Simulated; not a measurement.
The numbers come from plane-wave PAW DFT: PBE, no spin polarisation, 420 eV, 4×4×2 (shifted by 0, 0.5, 0 steps) k points, fermi-dirac occupations (width 0.1 eV). Nothing was relaxed.

Computed maps in the lattice plane spanned by a (left to right, 5.35 Å, 16 points from zero) and b (bottom to top, 5.40 Å, 16 points from zero), 120° apart, at height 0.971 along c. The fields are smooth PAW ones with compensation charges, not the true ones near nuclei.

Valence density. Digits on a logarithmic scale: 0 up to 0.03 e/Å³, each further digit a factor of 1.6, 9 from 1.3 e/Å³ up:
```
5678764446899765
6999965458999855
8999865579999756
9999755689998557
9997545689975557
7765555567654456
5555555555444445
4557775544334444
5689986443334444
5899985433344444
7999974333344345
8999854333333345
7997543333333445
6665433333334445
5555443333445555
5556654344567655
```

ELF. Ten even steps from '0' (0.00) to '9' (0.40):
```
6543445985422457
5200246853000456
3000358640001565
1001568530004565
2025588542245755
5556898655557865
6687667866678886
9855455898888999
8531135788778899
5300035677777788
5000045666766775
4000445666666665
4334555566666665
5555666667777665
6666556788865567
7655446897555557
```

Problem. The cell is LuZn₅. Which atoms lie within 0.2 Å of this plane, and where (fractions of a and b)?

Solution. Zn at (0.12, 0.79), Zn at (0.16, 0.33), Zn at (0.65, 0.81). The whole cell:
```yaml
crystal:
  lattice:
    - [5.35198, -0.00531, -0.03099]
    - [-2.68059, 4.68349, -0.01177]
    - [-0.05118, -0.05200, 8.69326]
  atoms:
    - { symbol: Zn, position: [0.29553, 0.63581, 0.62993] }
    - { symbol: Zn, position: [0.67382, 0.33503, 0.13641] }
    - { symbol: Zn, position: [0.11630, 0.79285, 0.95079] }
    - { symbol: Zn, position: [0.29929, 0.15218, 0.48196] }
    - { symbol: Zn, position: [0.16306, 0.32521, 0.97109] }
    - { symbol: Zn, position: [0.83738, 0.18626, 0.45020] }
    - { symbol: Zn, position: [0.65210, 0.81299, 0.98210] }
    - { symbol: Zn, position: [0.79825, 0.65209, 0.44962] }
    - { symbol: Zn, position: [0.02740, 0.04496, 0.16935] }
    - { symbol: Zn, position: [0.00587, 0.02729, 0.69525] }
    - { symbol: Lu, position: [0.35418, 0.68648, 0.25249] }
    - { symbol: Lu, position: [0.69925, 0.30439, 0.76646] }
```

Origin: a known structure type with other elements, at an estimated volume, so it need not be a known compound. Caveats: the k mesh is coarse if the cell is a metal; atoms or cell far from equilibrium.

Cost: the run behind this (12 atoms in its input) needed 3.7 min of wall time on one thread (processor not recorded). The program was a development build.
